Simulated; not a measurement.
# InBi: a single-point run

The task is a single-point run on InBi. The structure is shown as the input types it. The cell is built on a prototype (zincblende) and needn't be the phase found in nature.

Method: density functional or hybrid calculation with the settings of its input, plane waves (as first typed).

4 further runs of the same task are left out: 4 that didn't finish.

**1. The starting structure**

Symmetry: F-43m, No. 216, cubic system. The conventional cell has a = 6.762 Å, b = 6.762 Å, c = 6.762 Å, α = 90.00°, β = 90.00°, γ = 90.00°. In (site symmetry -43m) has 4 Bi at 2.93 Å as nearest neighbours. Bi (site symmetry -43m) is surrounded by 4 In at 2.93 Å.

Structure file:

```
In Bi
1.0
     0.00000    3.38078    3.38078
     3.38078    0.00000    3.38078
     3.38078    3.38078    0.00000
In Bi
1 1
Direct
  0.00000 0.00000 0.00000
  0.25000 0.25000 0.25000
```

**2. Running it**

The input, input.yaml:

```yaml
crystal:
  lattice:
    - [0.0, 3.380778805, 3.380778805]
    - [3.380778805, 0.0, 3.380778805]
    - [3.380778805, 3.380778805, 0.0]
  atoms:
    - { symbol: In, position: [0.0, 0.0, 0.0] }
    - { symbol: Bi, position: [0.25, 0.25, 0.25] }
kpoints:
  mp_grid: { grid: [4, 4, 4] }
hamiltonian:
  xc: pbesol
scf:
  occupations: { method: gaussian, width: 1.5 }
  n_extra_bands: 4
output:
  forces: true
  stress: true
  eigenvalues: true
```

The run is started by

```console
$ dft run input.yaml --threads 4 --pin off --max-ram 3686MiB --backend cpu --events-out ev --progress --plain --runs-dir out
```

Q: Will this input give a usable result? If not, why, and what should change?

The run converged and reported no error. That alone doesn't make the input a sound one.

In the input, scf.occupations.method is gaussian; scf.occupations.width is 1.5. The width is far wider than usual, so occupations near the Fermi level are blurred and the entropy term grows.

To check: set scf.occupations.method to fermi_dirac and scf.occupations.width to 0.02.

Timing: of two timed runs behind this (inputs of 2 atoms), the shorter took 3.1 s of wall time and the longer 4.2 s, on 4 threads (processor not recorded). Of these: PBEsol single point, 4.2 s. The program was a development build.
